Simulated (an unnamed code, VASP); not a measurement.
# Si23PH8S4 in two plane-wave programs, part 2 of 2

Wanted: the spread between two codes on one cell, functional and k mesh. The cell is taken from a series of runs on this material, whose earlier steps may have relaxed, scaled, displaced or heated it; both programs get it as it stands.

VASP 6.6.1 and the unnamed code.

So far. Step 4 (Differences): The forces differ by 14 meV/Å r.m.s., which is 5.6 % of the r.m.s. force of 0.245 eV/Å (both taken over all components). Where the cell holds vacuum, a pressure given here is an average over it and none of the material.

## (5) VASP: single point, PBE, pair 2

Level of this step: PBE; plane waves and PAW (H, S, Si, P) (VASP).

With cell and atoms fixed, the geometry can't cause a difference; cores, projectors, grids and the points listed under the comparison can.

File INCAR:

```
SYSTEM = Si23PH8S4
PREC = Accurate
ENCUT = 400
EDIFF = 1E-06
NELM = 120
ISMEAR = -1
SIGMA = 0.02
LREAL = Auto
ALGO = Normal
GGA = PE
NBANDS = 92
LORBIT = 11
LWAVE = .FALSE.
LCHARG = .FALSE.
ISIF = 2
LDIPOL = .TRUE.
IDIPOL = 3
DIPOL = 0.5 0.5 0.513
LVHAR = .TRUE.
LASPH = .TRUE.
GGA_COMPAT = .FALSE.
NELMDL = -8
KPAR = 4
```

File POSCAR:

```
Si23PH8S4
1.0
    7.6791796437      0.0000000000      0.0000000000
    3.8395898218      6.6503646517      0.0000000000
    0.0000000000      0.0000000000     24.9237769138
H S Si P
8 4 23 1
Direct
    0.0878915260      0.0844562739      0.7200570380
    0.5878915260      0.0844562739      0.7200570380
    0.0878915260      0.5844562739      0.7200570380
    0.5878915260      0.5844562739      0.7200570380
    0.0000000000      0.0000000000      0.2808563090
    0.5000000000      0.0000000000      0.2808563090
    0.0000000000      0.5000000000      0.2808563090
    0.5000000000      0.5000000000      0.2808563090
    0.9861956192      0.9842377781      0.7110861009
    0.4861956192      0.9842377781      0.7110861009
    0.9861956192      0.4842377781      0.7110861009
    0.4861956192      0.4842377781      0.7110861009
    0.9976022852      0.9973118754      0.6242917347
    0.4976022852      0.9973118754      0.6242917347
    0.9976022852      0.4973118754      0.6242917347
    0.8310365193      0.3308191515      0.5925931021
    0.3310365193      0.3308191515      0.5925931021
    0.8310365193      0.8308191515      0.5925931021
    0.3310365193      0.8308191515      0.5925931021
    0.8336865147      0.3331420619      0.4976654121
    0.3336865147      0.3331420619      0.4976654121
    0.8336865147      0.8331420619      0.4976654121
    0.3336865147      0.8331420619      0.4976654121
    0.1670061702      0.1665038437      0.4656059694
    0.6670061702      0.1665038437      0.4656059694
    0.1670061702      0.6665038437      0.4656059694
    0.6670061702      0.6665038437      0.4656059694
    0.1666666670      0.1666666670      0.3708809070
    0.6666666670      0.1666666670      0.3708809070
    0.1666666670      0.6666666670      0.3708809070
    0.6666666670      0.6666666670      0.3708809070
    0.0000000000      0.0000000000      0.3394349110
    0.5000000000      0.0000000000      0.3394349110
    0.0000000000      0.5000000000      0.3394349110
    0.5000000000      0.5000000000      0.3394349110
    0.4976022852      0.4973118754      0.6242917347
```

File KPOINTS:

```
Automatic mesh
0
Gamma
3 3 1
0 0 0
```

The projector-augmented-wave data sets are H, S, Si and P (PBE family, release 64).

On the command line:

```bash
$ mpirun -np 4 vasp_std
```

Numbers of over 12 decimals in the logs are rounded to 6 here.

The log of the run:

```text
[banner, memory and clock lines left out]
running    4 mpi-ranks, on    1 nodes
[...]
LDA part: xc-table for (Slater+PW92), standard interpolation
 POSCAR, INCAR and KPOINTS ok, starting setup
[...]
entering main loop
       N       E                     dE             d eps       ncg     rms          rms(c)
DAV:   1     0.575613663656E+03    0.57561E+03   -0.38584E+04   920   0.866E+02
DAV:   2    -0.103563749854E+03   -0.67918E+03   -0.64914E+03  1240   0.183E+02
DAV:   3    -0.175660433932E+03   -0.72097E+02   -0.70871E+02  1080   0.586E+01
DAV:   4    -0.178902928291E+03   -0.32425E+01   -0.32218E+01  1280   0.141E+01
[...]
DAV:  37    -0.174368231549E+03   -0.22191E-05   -0.11860E-07   728   0.870E-04    0.700E-04
DAV:  38    -0.174368232978E+03   -0.14287E-05   -0.59198E-08   744   0.521E-04    0.682E-04
DAV:  39    -0.174368233438E+03   -0.45986E-06   -0.14046E-08   688   0.267E-04
   1 F= -.17436823E+03 E0= -.17435650E+03  d E =-.234725E-01
```

From OUTCAR (step 5):

```text
  Total        5.2592762      5.7220224     -0.0227635     -0.4974294     -0.1047455     -0.2613845
  in kB        6.6200676      7.2025452     -0.0286534     -0.6261349     -0.1318475     -0.3290154
  external PRESSURE =       4.5979865 kB  Pullay stress =       0.0000000 kB

 POSITION                                       TOTAL-FORCE (eV/Angst)
 -----------------------------------------------------------------------------------
      0.99921      0.56167     17.94654        -0.029373     -0.014104     -0.000064
      4.83880      0.56167     17.94654        -0.037556     -0.064971     -0.013605
      2.91901      3.88685     17.94654        -0.077366      0.003461     -0.013627
      6.75860      3.88685     17.94654         0.062321      0.037879     -0.101840
      0.00000      0.00000      7.00000         0.013108      0.007210     -0.763819
      3.83959      0.00000      7.00000        -0.008510      0.006232     -0.764191
      1.91979      3.32518      7.00000         0.001450     -0.010809     -0.764213
      5.75938      3.32518      7.00000         0.000983      0.000194     -0.770659
     11.35224      6.54554     17.72295         0.054008      0.031483      0.044236
      7.51265      6.54554     17.72295         0.007202      0.040898      0.052516
      9.43245      3.22036     17.72295         0.037836     -0.013224      0.051630
      5.59286      3.22036     17.72295        -0.039581     -0.020018     -0.589277
     11.49004      6.63249     15.55971        -0.175486     -0.103017     -0.021516
      7.65045      6.63249     15.55971         0.130886     -0.079939     -0.049685
[...]
-----------------------------------------------------------------------------------
    total drift:                                0.004523     -0.003460     -0.001291

  FREE ENERGIE OF THE ION-ELECTRON SYSTEM (eV)
  ---------------------------------------------------
  free  energy   TOTEN  =      -174.3682334379 eV

  energy  without entropy=     -174.3447609160  energy(sigma->0) =     -174.35649718

[... 2 parts as in an earlier step ...]

[... 1 further part left out ...]
[key lines of the parts left out:]
E-fermi :   0.9145
```

## (6) the unnamed code: single point, PBE, pair 2

The same cell, functional, mesh and smearing now go to the unnamed code, which takes its cutoff from its data sets.

The cell is taken from a series of runs on this material, whose earlier steps may have relaxed, scaled, displaced or heated it; both programs get it as it stands.

File input.yaml:

```yaml
crystal:
  lattice:
    - [7.6791796437, 0.0, 0.0]
    - [3.8395898218, 6.6503646517, 0.0]
    - [0.0, 0.0, 24.9237769138]
  atoms:
    - { symbol: H, position: [0.087891526, 0.0844562739, 0.720057038] }
    - { symbol: H, position: [0.587891526, 0.0844562739, 0.720057038] }
    - { symbol: H, position: [0.087891526, 0.5844562739, 0.720057038] }
    - { symbol: H, position: [0.587891526, 0.5844562739, 0.720057038] }
    - { symbol: S, position: [-0.0138043808, -0.0157622219, 0.7110861009] }
    - { symbol: S, position: [0.4861956192, -0.0157622219, 0.7110861009] }
    - { symbol: S, position: [-0.0138043808, 0.4842377781, 0.7110861009] }
    - { symbol: S, position: [0.4861956192, 0.4842377781, 0.7110861009] }
    - { symbol: Si, position: [-0.0023977148, -0.0026881246, 0.6242917347] }
    - { symbol: Si, position: [0.4976022852, -0.0026881246, 0.6242917347] }
    - { symbol: Si, position: [-0.0023977148, 0.4973118754, 0.6242917347] }
    - { symbol: P, position: [0.4976022852, 0.4973118754, 0.6242917347] }
    - { symbol: Si, position: [0.8310365193, 0.3308191515, 0.5925931021] }
    - { symbol: Si, position: [0.3310365193, 0.3308191515, 0.5925931021] }
    - { symbol: Si, position: [0.8310365193, 0.8308191515, 0.5925931021] }
    - { symbol: Si, position: [0.3310365193, 0.8308191515, 0.5925931021] }
    - { symbol: Si, position: [0.8336865147, 0.3331420619, 0.4976654121] }
    - { symbol: Si, position: [0.3336865147, 0.3331420619, 0.4976654121] }
    - { symbol: Si, position: [0.8336865147, 0.8331420619, 0.4976654121] }
    - { symbol: Si, position: [0.3336865147, 0.8331420619, 0.4976654121] }
    - { symbol: Si, position: [0.1670061702, 0.1665038437, 0.4656059694] }
    - { symbol: Si, position: [0.6670061702, 0.1665038437, 0.4656059694] }
    - { symbol: Si, position: [0.1670061702, 0.6665038437, 0.4656059694] }
    - { symbol: Si, position: [0.6670061702, 0.6665038437, 0.4656059694] }
    - { symbol: Si, position: [0.166666667, 0.166666667, 0.370880907] }
    - { symbol: Si, position: [0.666666667, 0.166666667, 0.370880907] }
    - { symbol: Si, position: [0.166666667, 0.666666667, 0.370880907] }
    - { symbol: Si, position: [0.666666667, 0.666666667, 0.370880907] }
    - { symbol: Si, position: [0.0, 0.0, 0.339434911] }
    - { symbol: Si, position: [0.5, 0.0, 0.339434911] }
    - { symbol: Si, position: [0.0, 0.5, 0.339434911] }
    - { symbol: Si, position: [0.5, 0.5, 0.339434911] }
    - { symbol: H, position: [0.0, 0.0, 0.280856309] }
    - { symbol: H, position: [0.5, 0.0, 0.280856309] }
    - { symbol: H, position: [0.0, 0.5, 0.280856309] }
    - { symbol: H, position: [0.5, 0.5, 0.280856309] }
kpoints:
  mp_grid: { grid: [3, 3, 1] }
scf:
  occupations: { method: fermi_dirac, width: 0.02 }
  n_extra_bands: 27
hamiltonian:
  xc: pbe
  pseudopotentials: { kind: paw, paw: { folder: soft_1 } }
output:
  forces: true
  write_potential: true
  volumetric_format: []
efield:
  axis: 3
  dipole_correction: true
```

On the command line:

```bash
$ dft run input.yaml --threads 4 --pin off --max-ram 11264MiB --backend cpu --events-out ev --progress --plain --runs-dir out
```

The log of the run:

```text
[...]
Crystal: 36 atoms, lattice volume = 1272.841 Å³
Basis set: ecut = 420 eV, 24809 PW (Γ), exchange–correlation on 108×108×360 points (8 copies of the dense FFT grid, shifted against one another)
Bands: 92, of which v1, the nominal top of the filled ones, is band 65 counted from 1 (64 counted from 0)
Symmetry: 1 space group operations
[...]
k-point 1: bands = [... 61 lower, -0.8905, -0.6573, -0.2728, 1.1576, 1.4976, 1.8313, 2.0011, 2.0448, ... 23 higher]
  k-point 2: bands = [... 61 lower, -0.8898, -0.6558, -0.2720, 1.1597, 1.4960, 1.8314, 2.0020, 2.0438, ... 23 higher]
  k-point 4: bands = [... 61 lower, -1.0888, -0.9217, -0.7836, 1.7127, 2.1617, 2.3846, 2.5167, 2.6101, ... 23 higher]
[key lines of the parts left out:]
SCF converged after 13 iterations
Free energy (F): -19115.192564 eV
Fermi energy:    1.161744 eV
Dipole field:    D = -0.003524 V/Å  (p = -0.024789 e·Å, saw-weighted, corrected)
Work function:   Φ+ = 3.7893 eV   Φ− = 3.7015 eV
```

The job ended after 73 s (4 threads of Intel Xeon at 2.50GHz (Skylake/Cascade Lake), shared host; peak memory 2.6 GiB).

## (7) Comparison

Both answers:

| quantity | unnamed code | VASP | difference |
| --- | --- | --- | --- |
| work function, lower of the two faces (eV) | 3.70 | 3.70 | 0.00 |
| work function, higher of the two faces (eV) | 3.79 | 3.77 | +0.01 |

Forces on 10 of the 36 atoms, those with the largest forces and the largest differences (eV/Å; atoms numbered as in POSCAR):

```
atom         unnamed x, y, z            VASP x, y, z
  H6   -0.008, 0.006, -0.768   -0.009, 0.006, -0.764
  H7   0.002, -0.011, -0.768   0.001, -0.011, -0.764
  H8    0.001, 0.000, -0.774    0.001, 0.000, -0.771
 S11    0.001, -0.034, 0.069    0.038, -0.013, 0.052
 S12  -0.078, -0.042, -0.537  -0.040, -0.020, -0.589
Si32   -0.021, -0.012, 0.892   -0.021, -0.012, 0.892
Si33    0.023, -0.014, 0.892    0.023, -0.014, 0.892
Si34    -0.001, 0.028, 0.892    -0.001, 0.029, 0.892
Si35     0.003, 0.003, 0.873     0.003, 0.003, 0.873
 P36  -0.023, -0.024, -0.108  -0.028, -0.027, -0.061
```

The forces differ by 14 meV/Å r.m.s., which is 5.6 % of the r.m.s. force of 0.245 eV/Å (both taken over all components). Where the cell holds vacuum, a pressure given here is an average over it and none of the material.

## (8) VASP: single point, PBE, pair 3

With cell and atoms fixed, the geometry can't cause a difference; cores, projectors, grids and the points listed under the comparison can.

INCAR is that of step 5.

POSCAR: that of step 5 with these lines changed.

```diff
@@ -23,3 +23,3 @@
     0.9976022852      0.4973118754      0.6242917347
-    0.8310365193      0.3308191515      0.5925931021
+    0.4976022852      0.4973118754      0.6242917347
     0.3310365193      0.3308191515      0.5925931021
@@ -43,2 +43,2 @@
     0.5000000000      0.5000000000      0.3394349110
-    0.4976022852      0.4973118754      0.6242917347
+    0.8310365193      0.3308191515      0.5925931021
```

KPOINTS is that of step 5.

On the command line:

```bash
$ mpirun -np 4 vasp_std
```

The log of the run:

```text
[... set-up lines as in an earlier step ...]
 entering main loop
       N       E                     dE             d eps       ncg     rms          rms(c)
DAV:   1     0.575624956447E+03    0.57562E+03   -0.38587E+04   920   0.866E+02
DAV:   2    -0.104444900038E+03   -0.68007E+03   -0.65012E+03  1248   0.183E+02
DAV:   3    -0.176253789541E+03   -0.71809E+02   -0.70667E+02  1072   0.586E+01
DAV:   4    -0.179493826629E+03   -0.32400E+01   -0.32217E+01  1288   0.140E+01
[...]
DAV:  30    -0.174960838724E+03   -0.34225E-05   -0.12548E-07   752   0.734E-04    0.466E-04
DAV:  31    -0.174960841189E+03   -0.24653E-05   -0.12274E-07   760   0.619E-04    0.325E-04
DAV:  32    -0.174960841779E+03   -0.58977E-06   -0.30015E-08   720   0.349E-04
   1 F= -.17496084E+03 E0= -.17495027E+03  d E =-.211398E-01
```

From OUTCAR (step 8):

```text
  Total        5.0576199      5.8536559     -2.3855860     -0.7712247     -0.0297707     -0.1482043
  in kB        6.3662344      7.3682378     -3.0028353     -0.9707723     -0.0374736     -0.1865509
  external PRESSURE =       3.5772123 kB  Pullay stress =       0.0000000 kB

 POSITION                                       TOTAL-FORCE (eV/Angst)
 -----------------------------------------------------------------------------------
      0.99921      0.56167     17.94654         0.019047     -0.046522      0.017047
      4.83880      0.56167     17.94654        -0.055101     -0.029101      0.000354
      2.91901      3.88685     17.94654        -0.026682     -0.013160     -0.147630
      6.75860      3.88685     17.94654        -0.032647      0.043750      0.017676
      0.00000      0.00000      7.00000         0.000625      0.009531     -0.769113
      3.83959      0.00000      7.00000         0.000714      0.000138     -0.751901
      1.91979      3.32518      7.00000        -0.008347     -0.005156     -0.768541
      5.75938      3.32518      7.00000         0.008945     -0.004772     -0.769094
     11.35224      6.54554     17.72295         0.032423      0.217858     -0.217382
      7.51265      6.54554     17.72295         0.044802      0.026614      0.044349
      9.43245      3.22036     17.72295        -0.197644     -0.111731      0.021711
      5.59286      3.22036     17.72295         0.203342     -0.078476     -0.219154
     11.49004      6.63249     15.55971        -0.042797     -0.233419     -0.103138
      7.65045      6.63249     15.55971        -0.007343     -0.005756     -0.115538
[...]
-----------------------------------------------------------------------------------
    total drift:                                0.005818     -0.002928     -0.002889

  FREE ENERGIE OF THE ION-ELECTRON SYSTEM (eV)
  ---------------------------------------------------
  free  energy   TOTEN  =      -174.9608417790 eV

  energy  without entropy=     -174.9397019583  energy(sigma->0) =     -174.95027187

[... 2 parts as in an earlier step ...]

[... 1 further part left out ...]
[key lines of the parts left out:]
E-fermi :   0.9410
```

## (9) the unnamed code: single point, PBE, pair 3

The same cell, functional, mesh and smearing now go to the unnamed code, which takes its cutoff from its data sets.

The cell is taken from a series of runs on this material, whose earlier steps may have relaxed, scaled, displaced or heated it; both programs get it as it stands.

input.yaml: that of step 6 with these lines changed.

```diff
@@ -17,4 +17,4 @@
     - { symbol: Si, position: [-0.0023977148, 0.4973118754, 0.6242917347] }
-    - { symbol: P, position: [0.4976022852, 0.4973118754, 0.6242917347] }
-    - { symbol: Si, position: [0.8310365193, 0.3308191515, 0.5925931021] }
+    - { symbol: Si, position: [0.4976022852, 0.4973118754, 0.6242917347] }
+    - { symbol: P, position: [0.8310365193, 0.3308191515, 0.5925931021] }
     - { symbol: Si, position: [0.3310365193, 0.3308191515, 0.5925931021] }
```

On the command line:

```bash
$ dft run input.yaml --threads 4 --pin off --max-ram 11264MiB --backend cpu --events-out ev --progress --plain --runs-dir out
```

The log of the run:

```text
[...]
Crystal: 36 atoms, lattice volume = 1272.841 Å³
Basis set: ecut = 420 eV, 24809 PW (Γ), exchange–correlation on 108×108×360 points (8 copies of the dense FFT grid, shifted against one another)
Bands: 92, of which v1, the nominal top of the filled ones, is band 65 counted from 1 (64 counted from 0)
Symmetry: 1 space group operations
[...]
k-point 1: bands = [... 61 lower, -0.9063, -0.6950, -0.2737, 1.2012, 1.6507, 1.9038, 2.0137, 2.0628, ... 23 higher]
  k-point 2: bands = [... 61 lower, -0.9058, -0.6935, -0.2729, 1.2029, 1.6510, 1.9022, 2.0107, 2.0662, ... 23 higher]
  k-point 4: bands = [... 61 lower, -1.1249, -0.9998, -0.7872, 2.1291, 2.2216, 2.3850, 2.4679, 2.5723, ... 23 higher]
[key lines of the parts left out:]
SCF converged after 14 iterations
Free energy (F): -19115.789993 eV
Fermi energy:    1.189550 eV
Dipole field:    D = -0.006991 V/Å  (p = -0.049175 e·Å, saw-weighted, corrected)
Work function:   Φ+ = 3.8144 eV   Φ− = 3.6401 eV
```

Run time: 74 s. Hardware: 4 threads of Intel Xeon at 2.50GHz (Skylake/Cascade Lake), shared host; peak memory 2.6 GiB.

## (10) Differences

Both answers:

```
                                   quantity  unnamed  VASP  difference
 work function, lower of the two faces (eV)    3.64  3.64        0.00
work function, higher of the two faces (eV)    3.81  3.80       +0.01
```

Forces on 10 of the 36 atoms, those with the largest forces and the largest differences (eV/Å; atoms numbered as in POSCAR):

```csv
atom,"unnamed code x, y, z","VASP x, y, z"
H5,"0.001, 0.009, -0.773","0.001, 0.010, -0.769"
H7,"-0.008, -0.005, -0.772","-0.008, -0.005, -0.769"
H8,"0.009, -0.005, -0.773","0.009, -0.005, -0.769"
S9,"-0.003, 0.196, -0.201","0.032, 0.218, -0.217"
S10,"0.009, 0.006, 0.061","0.045, 0.027, 0.044"
S12,"0.167, -0.098, -0.203","0.203, -0.078, -0.219"
Si32,"-0.001, -0.037, 0.897","-0.001, -0.038, 0.897"
Si33,"0.002, 0.002, 0.995","0.001, 0.002, 0.995"
Si34,"0.035, 0.021, 0.899","0.035, 0.021, 0.899"
Si35,"-0.034, 0.019, 0.897","-0.034, 0.019, 0.897"
```

The forces differ by 12 meV/Å r.m.s., which is 4.8 % of the r.m.s. force of 0.253 eV/Å (both taken over all components). Where the cell holds vacuum, a pressure given here is an average over it and none of the material.

## (11) Summary of results

| Property | Result |
| --- | --- |
| r.m.s. force difference (single point, PBE, pair 1) | 5.6 % of the r.m.s. force |
| r.m.s. force difference (single point, PBE, pair 2) | 5.6 % of the r.m.s. force |
| r.m.s. force difference (single point, PBE, pair 3) | 4.8 % of the r.m.s. force |

The r.m.s. force difference is 5.6 % of the r.m.s. force (single point, PBE, pair 2), beyond the 3 % picked in this series as the mark of a large difference. What causes the difference of the single point, PBE, pair 1 pair stays open here. What causes the difference of the single point, PBE, pair 2 pair stays open here. What causes the difference of the single point, PBE, pair 3 pair stays open here. 1 further pair of this series is not shown here. Such differences can come from data sets, numerical settings and the points named under the comparisons, not from the functional's error against experiment.

[Lines on the potential files, build, host, timing and source positions are cut from VASP's logs without a mark.]

[Logs are printed without paths, hosts, clocks, repeated set-up lines and the standing remarks that a program may print on its own settings, such as how far it seeks lower states.]

[Hosts, paths, dates, database ids (printed as entryN), source tags and the programs' standing remarks are cut or masked in the printed files.]

[VASP runs that did not converge can be left out without a line of their own.]
